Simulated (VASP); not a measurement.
# VASP 6.6.1 run: InSb

INCAR

```
PREC = Accurate
LCHARG = .FALSE.
EDIFF = 1E-7
LWAVE = .FALSE.
IBRION = -1
LASPH = .TRUE.
LREAL = .FALSE.
NSW = 0
SIGMA = 0.01
NBANDS = 16
ENCUT = 520
NELM = 120
GGA = PE
ISMEAR = 2
ISIF = 2
```

KPOINTS

```
KPOINTS created by Atomic Simulation Environment
0
Gamma
6 6 6
0 0 0
```

POSCAR

```
In Sb
 1.0000000000000000
     0.0819878252000000    3.2795130080999999    3.2795130080999999
     3.2795130080999999    0.0819878252000000    3.2795130080999999
     3.3615008333000000    3.3615008333000000    0.0000000000000000
 In  Sb
   1   1
Cartesian
 -0.0000000000000000 -0.0000000000000000  0.0273775980944947
  1.6807504166500000  1.6807504166500000  1.6123789059555054
```

The recommended PBE PAW datasets give the neutral cell 18 valence electrons.

Command

```
mpirun -np 1 vasp_std
```

OSZICAR

```
N       E                     dE             d eps       ncg     rms          rms(c)
DAV:   1     0.114097966034E+03    0.11410E+03   -0.79535E+03  1472   0.112E+03
DAV:   2     0.318233574043E+00   -0.11378E+03   -0.10996E+03  1688   0.279E+02
DAV:   3    -0.680441435999E+01   -0.71226E+01   -0.71016E+01  1832   0.728E+01
DAV:   4    -0.700384921493E+01   -0.19943E+00   -0.19940E+00  1888   0.141E+01
DAV:   5    -0.701480851995E+01   -0.10959E-01   -0.10957E-01  2248   0.268E+00    0.394E+00
DAV:   6    -0.691787292728E+01    0.96936E-01   -0.15458E-01  2112   0.582E+00    0.229E+00
DAV:   7    -0.690541127399E+01    0.12462E-01   -0.67456E-02  1992   0.233E+00    0.610E-01
DAV:   8    -0.690657126117E+01   -0.11600E-02   -0.76719E-03  1904   0.977E-01    0.244E-01
DAV:   9    -0.690722711137E+01   -0.65585E-03   -0.89568E-04  1800   0.250E-01    0.780E-02
DAV:  10    -0.690730190781E+01   -0.74796E-04   -0.60577E-05  1928   0.547E-02    0.355E-02
DAV:  11    -0.690734884862E+01   -0.46941E-04   -0.80752E-05  1688   0.590E-02    0.222E-02
DAV:  12    -0.690735000494E+01   -0.11563E-05   -0.14647E-06  1968   0.867E-03    0.628E-03
DAV:  13    -0.690735062241E+01   -0.61747E-06   -0.15610E-06  1768   0.807E-03    0.368E-03
DAV:  14    -0.690735035979E+01    0.26262E-06   -0.80255E-08  1616   0.170E-03    0.807E-04
DAV:  15    -0.690735041779E+01   -0.57996E-07   -0.23483E-08  1352   0.122E-03
   1 F= -.69073504E+01 E0= -.69073504E+01  d E =-.485915E-16
```

Standard output (part)

```
POSCAR found type information on POSCAR InSb
 POSCAR found :  2 types and       2 ions
 LDA part: xc-table for (Slater+PW92), standard interpolation
 POSCAR, INCAR and KPOINTS ok, starting setup
 WAVECAR not read
 entering main loop
```

From OUTCAR

```
k-points           NKPTS =     46   k-points in BZ     NKDIM =     46   number of bands    NBANDS=     16

   NELECT =      18.0000    total number of electrons

   dimension x,y,z NGX =    36 NGY =   36 NGZ =   36
   dimension x,y,z NGXF=    72 NGYF=   72 NGZF=   72

  energy-cutoff  :      520.00
  volume of cell :       70.50
      direct lattice vectors                 reciprocal lattice vectors
     0.081987825  3.279513008  3.279513008    -0.156370934  0.156370934  0.152461661
     3.279513008  0.081987825  3.279513008     0.156370934 -0.156370934  0.152461661
     3.361500833  3.361500833  0.000000000     0.148743084  0.148743084 -0.152461661

 k-points in reciprocal lattice and weights: KPOINTS created by Atomic Simulation Env
   0.00000000  0.00000000  0.00000000       0.005
   0.16666667 -0.00000000  0.00000000       0.019
   0.33333333 -0.00000000  0.00000000       0.019
   0.50000000  0.00000000  0.00000000       0.009
   0.16666667  0.16666667  0.00000000       0.009
   0.33333333  0.16666667  0.00000000       0.019
   0.50000000  0.16666667  0.00000000       0.019
  -0.33333333  0.16666667  0.00000000       0.019
   ...

 E-fermi :   4.8040

 k-point     1 :       0.0000    0.0000    0.0000
  band No.  band energies     occupation
      1      -9.8030      2.00000
      2      -9.8018      2.00000
      3      -9.8003      2.00000
      4      -9.7275      2.00000
      5      -9.7266      2.00000
      6      -5.7531      2.00000
      7       4.2776      2.00000
      8       4.5792      2.00000
      9       4.7464      2.00000
     10       4.9107      0.00000
     11       7.5269      0.00000
     12       7.7404      0.00000
     13       7.8879      0.00000
     14      10.4579      0.00000
     15      12.9319      0.00000
     16      12.9618      0.00000

 k-point     2 :       0.1667   -0.0000    0.0000
  band No.  band energies     occupation
      1      -9.8145      2.00000
      2      -9.7970      2.00000
      3      -9.7952      2.00000
      4      -9.7273      2.00000
      5      -9.7272      2.00000
      6      -5.5066      2.00000
      7       2.3688      2.00000
      8       4.2621      2.00000
      9       4.4426      2.00000
     10       5.5084      0.00000
     11       7.9965      0.00000
     12       8.1421      0.00000
     13       8.5338      0.00000
     14      11.5860      0.00000
     15      11.8763      0.00000
     16      12.0882      0.00000

 k-point     3 :       0.3333   -0.0000    0.0000
  band No.  band energies     occupation
      1      -9.8376      2.00000
      2      -9.7886      2.00000
      3      -9.7864      2.00000
      4      -9.7271      2.00000
      5      -9.7251      2.00000
      6      -4.8699      2.00000
      7       0.3035      2.00000
      8       3.8091      2.00000
      9       3.9528      2.00000
     10       5.1862      0.00000
     11       8.4350      0.00000
     12       8.5023      0.00000
     13      10.4345      0.00000
     14      11.3863      0.00000
     15      12.1881      0.00000
     16      12.6785      0.00000

 ...

  Total        0.6328911      0.6328911      0.6347946     -0.5703271      0.0000000     -0.0000000
  in kB       14.3831169     14.3831169     14.4263765    -12.9612849      0.0000000     -0.0000000
  external PRESSURE =      14.3975368 kB  Pullay stress =       0.0000000 kB

 POSITION                                       TOTAL-FORCE (eV/Angst)
 -----------------------------------------------------------------------------------
      3.36150      3.36150      0.02738         0.000000      0.000000      0.018212
      1.68075      1.68075      1.61238         0.000000      0.000000     -0.018212
 -----------------------------------------------------------------------------------
    total drift:                               -0.000001     -0.000001     -0.000823

  FREE ENERGIE OF THE ION-ELECTRON SYSTEM (eV)
  ---------------------------------------------------
  free  energy   TOTEN  =        -6.9073504178 eV

  energy  without entropy=       -6.9073504178  energy(sigma->0) =       -6.90735042
```

It converged. Results: gap between bands v and c on the k mesh 0.16 eV; least direct gap on the k mesh 0.16 eV; pressure 1.4 GPa; largest force 0.02 eV/Å. Band v is the last that the valence electrons fill when counted band by band, and c is the next.

On sound settings PBE gives a gap of 0.16 eV on its mesh and a pressure of 1.4 GPa for the intended cell.

The run took about 62 s on one core of a shared host (Intel Xeon Platinum 8488C) and held 0.23 GiB at most.
